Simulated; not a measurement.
Method: DFT PBE, scalar-relativistic, plane waves, PAW. Settings: cutoff 420 eV, Γ-centred meshes spaced at most about 0.3 Å⁻¹ (2π included), Gaussian smearing. Spin is collinear in cells that carry moments; the others ran without spin or lost their moments.

All energies are static (0 K, no zero-point motion).

Two forms of TiBeF4 were relaxed alike.

1. (no moments)

Space group Cmmm (No. 65). a = 6.601 Å, b = 6.881 Å, c = 2.607 Å, α = 90.00°, β = 90.00°, γ = 90.00°
```tsv
atom	site	symmetry	x	y	z
Ti	2a	mmm	0.0000	0.0000	0.0000
Be	2c	mmm	0.5000	0.0000	0.5000
F	4j	m2m	0.5000	0.2595	0.5000
F	4g	2mm	0.3219	0.0000	0.0000
```

2. (parallel moments up to 1.2 μB)

Space group I-4m2 (No. 119). a = 7.269 Å, b = 7.269 Å, c = 5.379 Å, α = 90.00°, β = 90.00°, γ = 90.00°
```csv
atom,site,symmetry,x,y,z
Be,2a,-4m2,0.0000,0.0000,0.0000
Ti,2b,-4m2,0.0000,0.0000,0.5000
F,8i,.m.,0.3371,0.5000,0.6924
```

Question: Which would you expect to be lower, and how large is the difference?

Answer: Cell 1 is lower, by 73 meV/atom. Cell 1 has Ti and Be ordered on rutile sites, space group Cmmm (No. 65), 9.9 Å³/atom and a gap of 0.14 eV on its mesh; cell 2 has space group I-4m2 (No. 119), 23.7 Å³/atom and a gap of 0.60 eV. Counting F atoms around Be and Ti (those within 1.25 times the shortest such distance or 1.15 times the sum of covalent radii), cell 1 has Ti 6, Be 6 and cell 2 has Ti 4, Be 4. Their magnetic states differ too. Both come from invented guesses. The lowest form computed isn't among them: it has space group P1 (No. 1), 11.4 Å³/atom and lies 77 meV/atom below the best shown.

Weakly bound directions are ill-defined at this level, which has no dispersion term (I-4m2), and this can change margins and order among such cells. Kohn–Sham gaps at this level usually fall short of measured ones. Another magnetic order may lie lower. Cells relaxed within their symmetry can be saddle points. Some candidate types were left out of the draw beforehand, so a known form may be missing.
